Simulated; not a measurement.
Level of theory: DFT PBE, scalar-relativistic, plane waves, PAW. Several structures of NbAl2N3 were relaxed, and the powder pattern of one of them was computed from 10° to 70° in 2θ (λ = 1.5406 Å; lines under 1 % are left out).

Cu Kα1 powder pattern (kinematic, no thermal factors).
2θ (°) (relative intensity): 17.60 (66), 17.67 (53), 26.11 (78), 30.78 (100), 30.89 (24), 35.64 (20), 35.77 (2), 36.46 (84), 36.56 (71), 38.70 (73), 40.85 (47), 42.81 (19), 42.84 (14), 47.79 (3), 47.87 (2), 48.00 (9), 50.24 (40), 50.31 (9), 51.91 (12), 51.98 (22), 52.10 (6), 53.62 (14), 53.72 (2), 54.65 (28), 54.87 (49), 58.63 (7), 62.69 (10), 63.11 (3), 63.18 (2), 63.29 (11), 64.11 (4), 64.37 (8), 66.99 (2), 67.16 (2), 67.31 (2), 67.56 (26), 67.81 (4), 68.59 (14), 68.65 (11), 68.96 (23), 69.15 (40)

Problem. Which structure gives it?
A. Space group P-3m1 (No. 164), trigonal, a = 2.904 Å, c = 7.590 Å. Around Al lie 6 N at 2.02–2.05 Å, 9 Al at 2.89–2.90 Å and 3 Nb at 3.11 Å; around Nb lie 6 N at 2.24 Å, 6 Nb at 2.90 Å and 6 Al at 3.11 Å; N on a site of symmetry 3m is surrounded by 3 Al at 2.02 Å and 3 Nb at 2.24 Å; 1 more site not described.
B. Space group Immm (No. 71), orthorhombic, a = 2.892 Å, b = 4.253 Å, c = 9.199 Å. Al is surrounded by 2 N at 1.97 Å, 4 N at 2.13 Å, 7 Al at 2.89–3.12 Å and 5 Nb at 3.01–3.04 Å; Nb is surrounded by 6 N at 2.13–2.24 Å, 2 Nb at 2.89 Å and 10 Al at 3.01–3.04 Å; around N on a site of symmetry mm2 lie 2 Al at 1.97 Å, 2 Al at 2.13 Å and 2 Nb at 2.24 Å; 1 more site not described.
C. Space group Cmc2_1 (No. 36), orthorhombic, a = 10.068 Å, b = 5.785 Å, c = 4.649 Å. Around Al lie 4 N at 1.89–1.91 Å, 1 N at 2.75 Å and 1 Nb at 2.92 Å; around Nb lie 3 N at 2.11 Å, 2 N at 2.32–2.40 Å, 2 Nb at 2.88 Å and 2 Al at 2.92 Å; N on a site of symmetry 1 is surrounded by 3 Al at 1.89–1.91 Å and 1 Nb at 2.11 Å; 1 more site not described.

Solution. C. Its strongest line, at 2θ = 30.78°, has d = λ/(2 sin θ) = 2.903 Å and is the (3 1 0) reflection of the conventional Cmc2_1 cell with a = 10.068 Å, b = 5.785 Å, c = 4.649 Å. The others have their strongest lines at 43.1° (A); 43.0° (B).

The cells needn't be stable.
